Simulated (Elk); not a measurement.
The system is MnF2.

```
CELL_PARAMETERS angstrom
0.00000 2.58850 2.58850
2.58850 0.00000 2.58850
2.58850 2.58850 0.00000
ATOMIC_POSITIONS crystal
Mn 0.00000 0.00000 0.00000
F 0.25000 0.25000 0.25000
F 0.75000 0.75000 0.75000
```

Measurements of this composition are mostly on another form, of space group No. 136.

Base run:

| Quantity | Value |
| --- | --- |
| Program | Elk 11.2.3 (patched build) |
| Functional | LDA |
| Potentials or basis | APW+lo |
| rgkmax | 8 |
| k mesh | 9 × 9 × 9 |
| Occupations | fermi-dirac, width 0.05 eV |
| Spin | collinear spin, ferromagnetic start |
| Seed fields in the spheres | [4.0, 0.0, 0.0] a.u. |

Its results: band gap on the k mesh 1.60 eV, direct; net moment 5.00 μB per cell; site moments Mn +4.50; F +0.10 μB.

Task: The run is repeated on the same cell with these changes: functional from LDA to TB-mBJ. What comes out?

Result: Band gap on the k mesh 5.41 eV, indirect (least direct gap 5.53 eV); net moment -5.00 μB per cell; site moments Mn -4.69; F -0.08 μB.

Caveats: no other magnetic states were tried; a cell with one magnetic atom can't hold antiferromagnetic order, which such compounds often take; this is a model potential without an energy functional, so only levels have meaning (some runs); the moments came out against the seed fields (some runs); their overall sign has no meaning (some runs).

Wall time of the runs with 3 atoms in the input: LDA band structure, 96 s; TB-mBJ band structure, 6.9 min. They ran on 4 threads of Arm Neoverse V1. Launch command: `OMP_NUM_THREADS=4 elk`. Each time covers all that its run computed. The hosts were shared with other jobs, which can slow a run.
